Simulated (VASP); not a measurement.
# Ti: energy along a vibration (SMASS = -2)

Ti, P4/nmm (no. 129), 2 atoms in the cell. PBE, energy along a line of displacements; PAW potentials Ti_sv (PBE set).

Mode: longitudinal mode at X; Step along the mode (Å): 0.01.

## Input

INCAR:
```
ALGO = Normal
EDIFF = 1E-8
ENCUT = 420
GGA = PE
IBRION = 0
ISMEAR = 1
ISYM = 0
KPAR = 2
LASPH = T
LCHARG = F
LREAL = F
LWAVE = F
NELMIN = 4
NSW = 9
POTIM = 1
PREC = Accurate
SIGMA = 0.1
SMASS = -2
```

KPOINTS:
```
Automatic mesh
0
Gamma
  13 13 10
  0 0 0
```

POSCAR:
```
Ti
1.0
    2.0300000000      2.0300000000      0.0000000000
   -2.0300000000      2.0300000000      0.0000000000
    0.0000000000      0.0000000000      4.0600000000
Ti
2
Direct
    0.0000000000      0.0000000000     -0.0049261084
    0.5000000000      0.5000000000      0.5049261084

    0.0000000000   0.0000000000   0.0050000000
    0.0000000000   0.0000000000  -0.0050000000
```

Commands:
```
cat potpaw_PBE.64/Ti_sv/POTCAR > POTCAR
mpirun -np 2 vasp_std > vasp.out
```

## Result

- Harmonic frequency (THz, negative if unstable): 7.31
- Force constant (eV/Å²): 5.23
- Cubic term (eV/Å³): 0.0
- Quartic term (eV/Å⁴): -2

Energy along the mode:

| Displacement (Å) | Energy (meV) |
|---|---|
| -0.040 | 4.175 |
| -0.030 | 2.350 |
| -0.020 | 1.045 |
| -0.010 | 0.261 |
| 0.000 | 0.000 |
| 0.010 | 0.261 |
| 0.020 | 1.045 |
| 0.030 | 2.350 |
| 0.040 | 4.175 |

OSZICAR:
```
N       E                     dE             d eps       ncg     rms          rms(c)
DAV:   1     0.223223109981E+03    0.22322E+03   -0.11781E+04 27072   0.163E+03
DAV:   2     0.474610662313E+01   -0.21848E+03   -0.21713E+03 28088   0.456E+02
DAV:   3    -0.168193036144E+02   -0.21565E+02   -0.21378E+02 53360   0.125E+02
DAV:   4    -0.174206163884E+02   -0.60131E+00   -0.60110E+00 27720   0.203E+01
DAV:   5    -0.174502597101E+02   -0.29643E-01   -0.29643E-01 44392   0.330E+00    0.122E+01
DAV:   6    -0.155189985455E+02    0.19313E+01   -0.68960E+00 32536   0.315E+01    0.319E+00
DAV:   7    -0.155075672710E+02    0.11431E-01   -0.70802E-01 40872   0.746E+00    0.197E+00
DAV:   8    -0.155364585543E+02   -0.28891E-01   -0.20110E-01 32640   0.590E+00    0.656E-01
DAV:   9    -0.155289614804E+02    0.74971E-02   -0.51849E-02 36088   0.284E+00    0.199E-01
DAV:  10    -0.155285138978E+02    0.44758E-03   -0.67274E-03 39672   0.114E+00    0.869E-02
DAV:  11    -0.155285894948E+02   -0.75597E-04   -0.33769E-04 29864   0.224E-01    0.460E-02
DAV:  12    -0.155285731401E+02    0.16355E-04   -0.87112E-05 36688   0.834E-02    0.143E-02
[... left out ...]
      7 T=   960. E= -.15407641E+02 F= -.15531701E+02 E0= -.15532202E+02  EK= 0.12406E+00 SP= 0.00E+00 SK= 0.00E+00
      8 T=   960. E= -.15406335E+02 F= -.15530396E+02 E0= -.15530898E+02  EK= 0.12406E+00 SP= 0.00E+00 SK= 0.00E+00
[... last step whole ...]
       N       E                     dE             d eps       ncg     rms          rms(c)
DAV:   1    -0.155285705019E+02    0.18253E-02   -0.46264E-03 40616   0.455E+00    0.148E-04
DAV:   2    -0.155285707253E+02   -0.22340E-06   -0.56077E-06 33304   0.862E-03    0.143E-04
DAV:   3    -0.155285707327E+02   -0.74106E-08   -0.69570E-08 22296   0.165E-03    0.102E-04
DAV:   4    -0.155285707337E+02   -0.93814E-09   -0.28181E-09 15960   0.739E-04
      9 T=   960. E= -.15404510E+02 F= -.15528571E+02 E0= -.15529074E+02  EK= 0.12406E+00 SP= 0.00E+00 SK= 0.00E+00
```

Limits: NELMIN = 4 forces that many electronic steps, so a loose EDIFF looks better here than it is.

VASP 6.6.1 took 331 s on 2 cores (Intel Xeon 6975P-C (Granite Rapids)), a shared host.
